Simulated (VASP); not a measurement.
Input of a VASP 6.6.1 run:

File INCAR:

```
SYSTEM = GaSbH2
PREC = Accurate ; ENCUT = 520
EDIFF = 1E-7 ; ISMEAR = 0
SIGMA = 0.02 ; LREAL = .FALSE.
LASPH = .TRUE. ; NELM = 100
ALGO = Normal ; ISIF = 2
LWAVE = .FALSE. ; LCHARG = .FALSE.
LDIPOL = .TRUE. ; IDIPOL = 3
DIPOL = 0.5 0.5 0.499 ; GGA = PE
IVDW = 12 ; IBRION = 2
NSW = 60 ; EDIFFG = -0.01
```

The input KPOINTS:

```
Automatic mesh
0
G
  9 9 1
  0 0 0
```

POSCAR

```
GaSbH2
1.0
    4.1954524016      0.0000000000      0.0000000000
   -2.0977262008      3.6333683602      0.0000000000
    0.0000000000      0.0000000000     32.0000000000
Ga Sb H
1 1 2
Direct
    0.3333333333      0.6666666667      0.5127250611
    0.6666666667      0.3333333333      0.4868942448
    0.3333333333      0.6666666667      0.5616060360
    0.6666666667      0.3333333333      0.4334621580
```

Potentials or basis: VASP PAW PBE potentials, release 64 (Ga_d, Sb, H).

The run is started by

```bash
$ cat potpaw_PBE.64/Ga_d/POTCAR potpaw_PBE.64/Sb/POTCAR potpaw_PBE.64/H/POTCAR > POTCAR
$ mpirun -np 1 vasp_std > vasp.out
```

Q: What does it give for the energy gained by relaxing?

A: 5.1 meV/atom.

Q: Estimate the band gap on the k mesh.

A: 1.74 eV, direct.

Q: Estimate the dispersion energy per atom.

A: -0.101 eV.

The path:
```
step  energy change (eV)  largest force (eV/Å)  pressure (GPa)
   1              0.0000                0.5082            0.59
   2             -0.0095                0.2977            0.61
   3             -0.0095                0.2833            0.60
   4             -0.0153                0.2065            0.55
   5             -0.0200                0.0793            0.41
   6             -0.0200                0.0704            0.42
   7             -0.0201                0.0596            0.42
   8             -0.0203                0.0007            0.42
```

Caveat: spin-orbit coupling is left out, which moves the levels of the heavy elements.

Time and hardware: the PBE+D3(BJ) relaxation behind this (4 atoms in its input) took 16 min of wall time on one MPI rank of AMD EPYC 7R43 (Zen 3). The host was shared, so the time is rough.
